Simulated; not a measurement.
**BeAs₂: relaxation step by step**

The cell of BeAs₂ is invented: species swapped into a sheet modelled on a layer of BiSe2, with Be on the Bi sites and As on the Se sites. Its size is a rough estimate.

This is a two-dimensional sheet: the third axis spans vacuum and isn't periodic.

```
CELL_PARAMETERS angstrom
3.42108 0.00000 0.00000
-1.71054 2.96275 0.00000
0.00000 0.00000 17.00000
ATOMIC_POSITIONS crystal
Be 0.00000 0.00000 0.50000
As 0.33333 0.66667 0.57809
As 0.66667 0.33333 0.42191
```

These are results of DFT PBE, scalar-relativistic, plane waves, PAW, not measurements. Cutoff 420 eV, Gaussian smearing, Γ-centred meshes. In-plane cell and atoms relax first on a coarse mesh and then on a finer one. In metals the finer mesh still leaves noise of several meV/atom or more. The steps can't lower the symmetry of their start. No spin polarisation.

Steps on the 6×6×1 mesh (3 atoms, 8 steps). The free energy counts from the last step; the plane-wave basis is renewed at times, which shifts energy and pressure.

```tsv
step	ΔF (meV/atom)	largest force component (eV/Å)
1	183.0	0.457
2	154.3	0.685
3	141.6	0.629
4	35.9	0.197
5	17.8	0.763
6	6.1	0.394
7	0.8	0.015
8	0.0	0.015
```

The relaxed structure, after a last relaxation on the converged mesh:

```cif
data_structure
_symmetry_space_group_name_H-M 'P 1'
_symmetry_Int_Tables_number 1
_cell_length_a 3.6410
_cell_length_b 3.6410
_cell_length_c 29.1099
_cell_angle_alpha 90.000
_cell_angle_beta 90.000
_cell_angle_gamma 120.000
_cell_volume 334.20
loop_
_atom_site_label
_atom_site_type_symbol
_atom_site_fract_x
_atom_site_fract_y
_atom_site_fract_z
_atom_site_occupancy
Be1 Be 0.00000 0.00000 0.29200 1
As1 As 0.33333 0.66667 0.32649 1
As2 As 0.66667 0.33333 0.25750 1
```

The symmetry stays p-3m1 (No. 72). The area per atom grows by 13.3 %, from 3.4 to 3.8 Å². The shortest distance goes from 2.38 Å (Be–As) to 2.33 Å (Be–As). The energy falls by about 0.20 eV/atom (the start's value is from the coarse mesh). The program sets the height of the box itself, so the height of the cell differs between start and end. Be at height 1.00 Å has 6 As at 2.33 Å; As at height 2.01 Å has 3 Be at 2.33 Å.

```yaml
Area_per_atom: 3.83 Å²
Thickness_between_the_outermost_nuclei: 2.01 Å
Formation_energy: +0.37 eV/atom
Gap_on_the_12×12×1_mesh_of_the_3-atom_cell: 0 eV (a metal)
```

The zero of energy is the elements' standard structures at the same level; no fitted shifts are applied.

The last run used Gaussian smearing of 0.10 eV. The reference form of As is held partly by dispersion forces, which this level lacks. Symmetry constrained the relaxation, so the result can be a saddle point. In all, the 3 runs took 90 s on 1 thread of Arm Neoverse V1, with other jobs on the host.
